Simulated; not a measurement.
An ordered 6-atom cell of Al2InAs3 on the zincblende lattice (Imm2), relaxed with r2SCAN. It is orthorhombic, Imm2 (No. 44); a = 4.107 Å, b = 12.327 Å, c = 5.820 Å in the conventional setting, 24.55 Å³ an atom. Al is surrounded by 4 As at 2.45–2.47 Å; As is surrounded by 3 Al at 2.46–2.47 Å and 1 In at 2.64 Å; In is surrounded by 4 As at 2.62–2.64 Å; As is surrounded by 2 Al at 2.45 Å and 2 In at 2.62 Å.

```
Al As In
1.0
    -2.05349    6.16350    2.91008
     2.05349   -6.16350    2.91008
     2.05349    6.16350   -2.91008
Al As In
2 3 1
Direct
  0.66879 0.99995 0.66884
  0.33111 0.99995 0.33116
  0.43842 0.26321 0.17521
  0.08799 0.26321 0.82479
  0.72260 0.22260 0.50000
  0.00109 0.00109 0.00000
```

3 runs of the program on this cell differ in the functional (and in the settings that go with it). Levels are in eV from each run's valence top; v1 is the last filled band, c1 the first empty one.

Run A, mean stress 0.0 GPa (compression positive):

| point | v2 | v1 | c1 | c2 |
| --- | --- | --- | --- | --- |
| Γ | -0.07 | 0.00 | 2.52 | 3.50 |
| X | -0.76 | -0.15 | 2.66 | 3.44 |
| F₀ | -2.10 | -1.29 | 3.05 | 3.25 |
| Λ₀ | -0.73 | -0.54 | 3.02 | 3.43 |
| R | -1.00 | -0.97 | 2.94 | 5.08 |
| W | -1.40 | -1.28 | 3.89 | 4.38 |

Run B, mean stress 0.0 GPa (compression positive):

| point | v2 | v1 | c1 | c2 |
| --- | --- | --- | --- | --- |
| Γ | -0.09 | 0.00 | 1.62 | 2.50 |
| X | -0.71 | -0.15 | 1.70 | 2.43 |
| F₀ | -1.97 | -1.23 | 2.09 | 2.30 |
| Λ₀ | -0.73 | -0.50 | 2.02 | 2.48 |
| R | -0.95 | -0.93 | 1.98 | 4.03 |
| W | -1.32 | -1.21 | 2.84 | 3.38 |

Run C, mean stress +1.9 GPa (compression positive):

| point | v2 | v1 | c1 | c2 |
| --- | --- | --- | --- | --- |
| Γ | -0.08 | 0.00 | 1.08 | 2.12 |
| X | -0.68 | -0.14 | 1.38 | 2.08 |
| F₀ | -1.91 | -1.19 | 1.76 | 1.96 |
| Λ₀ | -0.71 | -0.48 | 1.62 | 2.03 |
| R | -0.91 | -0.90 | 1.55 | 3.64 |
| W | -1.28 | -1.17 | 2.45 | 2.94 |

**Question.** Match the runs to PBE, r2SCAN, PBE0.

**Answer.** A is PBE0, B is r2SCAN, C is PBE. In order of the gap: PBE 1.08, r2SCAN 1.62, PBE0 2.52 eV.

These are computed values for a spin-unpolarised cell that may be hypothetical; none is a measurement.

Spin-orbit coupling is left out, which matters wherever the heavy atoms make up the band edges.

The stress of a hybrid is loosely converged in these runs.

Wall times with 6 atoms in the input: PBE band structure, 22 s; r2SCAN single point, 35 s; PBE relaxation, 53 s; r2SCAN relaxation, 1.8 min; PBE0 single point, 2.7 min. They ran on 4 threads of Arm Neoverse V2. Launch command: `dft run input.yaml --threads 4 --pin off --max-ram 6451MiB --backend cpu --events-out ev --progress --plain --runs-dir out`. Each time covers all that its run computed. The hosts were shared, and the program was a development build.
